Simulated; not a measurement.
A run that asked for the observables at the nuclei.

```yaml
crystal:
  lattice:
    - [0.0, 8.1765, 8.1765]
    - [8.1765, 0.0, 8.1765]
    - [8.1765, 8.1765, 0.0]
  atoms:
    - { symbol: Al, position: [0.0122658623, 0.0122658623, 0.0122658623] }
    - { symbol: Al, position: [0.0122658623, 0.0122658623, 0.2965357464] }
    - { symbol: Al, position: [0.0009168349, 0.0009168349, 0.6657498318] }
    - { symbol: Al, position: [0.0122658623, 0.2965357464, 0.0122658623] }
    - { symbol: Al, position: [0.0021188085, 0.3317646692, 0.3317646692] }
    - { symbol: Al, position: [0.0021188085, 0.3317646692, 0.6676851863] }
    - { symbol: Al, position: [0.0009168349, 0.6657498318, 0.0009168349] }
    - { symbol: Al, position: [0.0021188085, 0.6676851863, 0.3317646692] }
    - { symbol: Al, position: [0.0009168349, 0.6657498318, 0.6657498318] }
    - { symbol: Al, position: [0.2965357464, 0.0122658623, 0.0122658623] }
    - { symbol: Al, position: [0.3317646692, 0.0021188085, 0.3317646692] }
    - { symbol: Al, position: [0.3317646692, 0.0021188085, 0.6676851863] }
    - { symbol: Al, position: [0.3317646692, 0.3317646692, 0.0021188085] }
    - { symbol: Al, position: [0.3333333333, 0.3333333333, 0.3333333333] }
    - { symbol: Al, position: [0.3317646692, 0.3317646692, 0.6676851863] }
    - { symbol: Al, position: [0.3317646692, 0.6676851863, 0.0021188085] }
    - { symbol: Al, position: [0.3317646692, 0.6676851863, 0.3317646692] }
    - { symbol: Al, position: [0.3337178036, 0.6665385099, 0.6665385099] }
    - { symbol: Al, position: [0.6657498318, 0.0009168349, 0.0009168349] }
    - { symbol: Al, position: [0.6676851863, 0.0021188085, 0.3317646692] }
    - { symbol: Al, position: [0.6657498318, 0.0009168349, 0.6657498318] }
    - { symbol: Al, position: [0.6676851863, 0.3317646692, 0.0021188085] }
    - { symbol: Al, position: [0.6676851863, 0.3317646692, 0.3317646692] }
    - { symbol: Al, position: [0.6665385099, 0.3337178036, 0.6665385099] }
    - { symbol: Al, position: [0.6657498318, 0.6657498318, 0.0009168349] }
    - { symbol: Al, position: [0.6665385099, 0.6665385099, 0.3337178036] }
    - { symbol: Al, position: [0.6665385099, 0.6665385099, 0.6665385099] }
    - { symbol: C, position: [0.0833333333, 0.0833333333, 0.0833333333] }
    - { symbol: P, position: [0.0817944313, 0.0817944313, 0.412725204] }
    - { symbol: P, position: [0.0817944313, 0.0817944313, 0.7570192668] }
    - { symbol: P, position: [0.0817944313, 0.412725204, 0.0817944313] }
    - { symbol: P, position: [0.0829268445, 0.4168021629, 0.4168021629] }
    - { symbol: P, position: [0.0817944313, 0.412725204, 0.7570192668] }
    - { symbol: P, position: [0.0817944313, 0.7570192668, 0.0817944313] }
    - { symbol: P, position: [0.0817944313, 0.7570192668, 0.412725204] }
    - { symbol: P, position: [0.0832733337, 0.7500199999, 0.7500199999] }
    - { symbol: P, position: [0.412725204, 0.0817944313, 0.0817944313] }
    - { symbol: P, position: [0.4168021629, 0.0829268445, 0.4168021629] }
    - { symbol: P, position: [0.412725204, 0.0817944313, 0.7570192668] }
    - { symbol: P, position: [0.4168021629, 0.4168021629, 0.0829268445] }
    - { symbol: P, position: [0.4168021629, 0.4168021629, 0.4168021629] }
    - { symbol: P, position: [0.4160656255, 0.4160656255, 0.7506010412] }
    - { symbol: P, position: [0.412725204, 0.7570192668, 0.0817944313] }
    - { symbol: P, position: [0.4160656255, 0.7506010412, 0.4160656255] }
    - { symbol: P, position: [0.4160656255, 0.7506010412, 0.7506010412] }
    - { symbol: P, position: [0.7570192668, 0.0817944313, 0.0817944313] }
    - { symbol: P, position: [0.7570192668, 0.0817944313, 0.412725204] }
    - { symbol: P, position: [0.7500199999, 0.0832733337, 0.7500199999] }
    - { symbol: P, position: [0.7570192668, 0.412725204, 0.0817944313] }
    - { symbol: P, position: [0.7506010412, 0.4160656255, 0.4160656255] }
    - { symbol: P, position: [0.7506010412, 0.4160656255, 0.7506010412] }
    - { symbol: P, position: [0.7500199999, 0.7500199999, 0.0832733337] }
    - { symbol: P, position: [0.7506010412, 0.7506010412, 0.4160656255] }
    - { symbol: P, position: [0.7500199999, 0.7500199999, 0.7500199999] }
total_charge: -1
kpoints:
  mp_grid: { grid: [2, 2, 2] }
scf:
  occupations: { method: fermi_dirac, width: 0.01 }
hamiltonian:
  xc: r2scan
  pseudopotentials: { kind: paw }
output:
  forces: true
  stress: true
  populations: true
  efg: { quadrupole_moments_barn: { Al: 0.1466 }, contact_densities: true }
```

```sh
dft run input.yaml --threads 1 --pin off --max-ram 3072MiB --backend cpu --events-out ev --progress --plain --runs-dir out
```

(1) How does the run end?

Answers

(1) It stops for lack of memory under the cap. The program says:

```
memory limit exceeded: the `energy derivatives` phase needs 3.08 GiB against the run's memory maximum of 3.00 GiB; largest carriers: converged xc re-evaluation 1.08 GiB, ion tables 0.91 GiB, unmodelled-tail allowance 0.28 GiB, density mixer 0.21 GiB, wavefunctions 0.20 GiB …
```

Time and hardware: the run behind this (54 atoms in its input) lasted 3 s of wall time on one thread of Arm Neoverse V2. The host was shared, and the program was a development build.
